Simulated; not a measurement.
Migration: Be started in the widest void in zincblende CdS, 65 atoms, charge +2

These are results of an electronic-structure code, DFT, PBEsol, PAW, plane waves, not measurements.

Command:

```sh
dft run in.yaml --threads 8 --pin off --max-ram 118750MiB --runs-dir r --events-out ev --progress --plain --backend cuda --devices 0, --max-vram 170GiB
```

The input less its lattice and atoms:

```yaml
crystal:
  symmetry: { detect: false }
kpoints:
  mp_grid: { grid: [1, 1, 1], shift: [0.25, 0.25, 0.25] }
hamiltonian:
  xc: pbesol
total_charge: 2
scf:
  occupations: { method: fermi_dirac, width: 0.01 }
neb:
  images: 5
  f_tol: 0.06
  max_iterations: 90
  relax_end_points: true
```

First end, relaxed:

```
Cd S Be
1.0
    11.64898    0.00000    0.00000
     0.00000   11.64898    0.00000
     0.00000    0.00000   11.64898
Cd S Be
32 32 1
Direct
  0.99868 0.99872 0.99858
  0.99957 0.99960 0.50142
  0.99961 0.50144 0.99952
  0.99695 0.50870 0.50856
  0.50150 0.99961 0.99947
  0.50867 0.99700 0.50858
  0.50877 0.50882 0.99672
  0.50245 0.50238 0.50237
  0.24710 0.24712 0.99497
  0.25024 0.25029 0.52533
  0.25095 0.75484 0.00038
  0.25151 0.75429 0.50191
  0.75479 0.25100 0.00039
  0.75431 0.25151 0.50196
  0.75023 0.75020 0.99982
  0.75086 0.75089 0.50071
  0.24715 0.99499 0.24706
  0.25101 0.00047 0.75469
  0.25030 0.52546 0.25019
  0.25152 0.50203 0.75420
  0.75476 0.00047 0.25092
  0.75019 0.99988 0.75012
  0.75428 0.50203 0.25143
  0.75092 0.50086 0.75080
  0.99505 0.24710 0.24703
  0.00043 0.25102 0.75469
  0.00042 0.75482 0.25089
  0.99992 0.75018 0.75011
  0.52541 0.25034 0.25016
  0.50204 0.25152 0.75421
  0.50201 0.75429 0.25144
  0.50080 0.75091 0.75074
  0.12473 0.12468 0.12465
  0.12189 0.12192 0.63067
  0.12191 0.63076 0.12183
  0.12965 0.62591 0.62582
  0.63074 0.12193 0.12182
  0.62593 0.12963 0.62585
  0.62593 0.62593 0.12956
  0.62636 0.62636 0.62627
  0.36281 0.36286 0.14466
  0.37953 0.37952 0.63047
  0.37697 0.87645 0.12564
  0.37547 0.87881 0.62603
  0.87645 0.37693 0.12568
  0.87879 0.37551 0.62605
  0.87473 0.87479 0.12456
  0.87500 0.87499 0.62532
  0.36283 0.14476 0.36275
  0.37694 0.12576 0.87636
  0.37956 0.63053 0.37948
  0.37545 0.62619 0.87868
  0.87645 0.12574 0.37686
  0.87473 0.12467 0.87464
  0.87878 0.62616 0.37538
  0.87504 0.62540 0.87493
  0.14473 0.36287 0.36276
  0.12575 0.37693 0.87635
  0.12572 0.87644 0.37686
  0.12465 0.87476 0.87463
  0.63056 0.37953 0.37945
  0.62617 0.37550 0.87868
  0.62613 0.87879 0.37540
  0.62540 0.87499 0.87491
  0.27813 0.27818 0.27805
```

The last end differs by the jump below and was relaxed too.

Atom 65 (Be) jumps. The converged band:

```csv
image,path length (Å),energy (eV),x of the mover (Å),y (Å),z (Å)
0,0.00,0.000,3.240,3.240,3.239
1,0.83,0.004,3.049,2.866,2.861
2,1.66,0.102,3.469,2.552,2.576
3,2.49,0.713,4.005,2.563,2.653
4,3.31,0.976,4.632,2.483,2.628
5,4.14,0.662,5.123,2.299,2.522
6,4.95,0.584,5.319,2.407,2.591
```

Highest image (4):

```
Cd S Be
1.0
    11.64898    0.00000    0.00000
     0.00000   11.64898    0.00000
     0.00000    0.00000   11.64898
Cd S Be
32 32 1
Direct
  0.00126 0.99784 0.00034
  0.99536 0.00077 0.50141
  0.99303 0.49836 0.00325
  0.00266 0.50166 0.50542
  0.48753 0.99536 0.99339
  0.50650 0.99703 0.49922
  0.51101 0.50426 0.99203
  0.49197 0.50899 0.50785
  0.24498 0.24510 0.99427
  0.24369 0.25212 0.49924
  0.24671 0.74613 0.00052
  0.24952 0.75007 0.50220
  0.74902 0.24340 0.99273
  0.75970 0.24918 0.50994
  0.74886 0.75151 0.00127
  0.74831 0.75236 0.50440
  0.24298 0.99337 0.24889
  0.24663 0.99746 0.74710
  0.24580 0.49809 0.25564
  0.24953 0.49909 0.75187
  0.74807 0.99836 0.25040
  0.74759 0.00041 0.75061
  0.76841 0.52278 0.25436
  0.74974 0.50137 0.75122
  0.99440 0.24958 0.24915
  0.00410 0.24960 0.75371
  0.00611 0.75498 0.24753
  0.99816 0.74978 0.75225
  0.60195 0.30455 0.22957
  0.49658 0.24968 0.74537
  0.49676 0.74911 0.24959
  0.49778 0.75302 0.75286
  0.12386 0.12606 0.12650
  0.12356 0.12463 0.62353
  0.12409 0.61950 0.12574
  0.12683 0.62642 0.62918
  0.61215 0.12427 0.12676
  0.62413 0.12599 0.62323
  0.62477 0.62340 0.12795
  0.62355 0.62793 0.62960
  0.38324 0.35721 0.13897
  0.37086 0.37405 0.62277
  0.37100 0.87263 0.12497
  0.37615 0.87723 0.62258
  0.86313 0.37250 0.12735
  0.88003 0.37727 0.63207
  0.87411 0.87586 0.12547
  0.87350 0.87603 0.62814
  0.37431 0.12857 0.36649
  0.37135 0.12535 0.87029
  0.37172 0.62469 0.37367
  0.37526 0.62223 0.87788
  0.87055 0.12467 0.37408
  0.87656 0.12208 0.87451
  0.88672 0.63765 0.38368
  0.87250 0.62526 0.87764
  0.11869 0.37348 0.37410
  0.12424 0.37729 0.88015
  0.12435 0.87671 0.37948
  0.12544 0.87335 0.87559
  0.65018 0.40367 0.39931
  0.62353 0.37015 0.87188
  0.62383 0.87178 0.37237
  0.62309 0.87712 0.87803
  0.39760 0.21318 0.22560
```

(1) What are the barriers forward and back?

Time: 48 s of wall time on one NVIDIA GB200 with 8 processor threads, on a host shared with other runs; peak host memory 3.1 GiB.

## Answers

(1) 0.976 eV forward and 0.393 eV back, at the single k point (¼, ¼, ¼) without its symmetry partners and without charge corrections. The two differ because the ends are different sites or relaxed into different distortions; from the lower end the barrier is the larger one. The one k point singles out an axis, so the ends can be distorted along it and jumps that symmetry makes equal can differ. The highest image climbed; that it is a first-order saddle isn't proved.
